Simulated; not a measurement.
A simulated pattern of a form of TiMo. Kinematic powder pattern with Cu Kα radiation (1.5418 Å), neutral-atom form factors and the Lorentz–polarisation factor, no thermal motion; peaks from 8° to 90° over 1 % of the strongest.

```
2θ (°)  d (Å)  I (%)
 20.66  4.300     17
 34.12  2.627    9.7
 38.54  2.336     28
 40.22  2.242    100
 42.03  2.150     22
 44.12  2.053    4.8
 55.20  1.664    5.0
 58.05  1.589    8.0
 58.33  1.582     16
 62.30  1.490    1.8
 66.91  1.398    1.5
 70.86  1.330     17
 71.86  1.314    8.3
 74.22  1.278    7.6
 75.57  1.258     14
 75.70  1.256    2.1
 82.24  1.172    1.8
 82.61  1.168    2.9
 86.90  1.121     10
```

The cell is a computed one, relaxed with DFT PBE, scalar-relativistic, plane waves, PAW, from a structure search; it needn't be the ground state.

Q: Which cell and structure give it?

A: Space group Cmmm (No. 65), orthorhombic, a = 3.178 Å, b = 4.672 Å, c = 4.300 Å. Ti has 4 Mo at 2.67 Å, 4 Ti at 2.83 Å, 4 Mo at 3.17 Å and 2 Ti at 3.18 Å; Mo is surrounded by 4 Ti at 2.67 Å, 4 Mo at 2.83 Å, 4 Ti at 3.17 Å and 2 Mo at 3.18 Å.

```cif
data_structure
_symmetry_space_group_name_H-M 'Cmmm'
_symmetry_Int_Tables_number 65
_cell_length_a 3.1778
_cell_length_b 4.6717
_cell_length_c 4.2998
_cell_angle_alpha 90.000
_cell_angle_beta 90.000
_cell_angle_gamma 90.000
_cell_volume 63.83
loop_
_atom_site_label
_atom_site_type_symbol
_atom_site_symmetry_multiplicity
_atom_site_Wyckoff_symbol
_atom_site_fract_x
_atom_site_fract_y
_atom_site_fract_z
_atom_site_occupancy
Ti1 Ti 2 c 0.50000 0.00000 0.50000 1
Mo1 Mo 2 a 0.00000 0.00000 0.00000 1
```

This is the computed cell; others can give like lines.

Timing: one of the runs behind this, the PBE cell relaxation (2 atoms in its input), needed 2 min on one thread of Arm Neoverse V1, with a peak memory of 0.56 GiB. Command: `dft run input.yaml --threads 1 --pin off --max-ram 2560MiB --backend cpu --events-out ev --progress --plain --runs-dir out`. The host was shared, so the time is rough. The program was a development build.
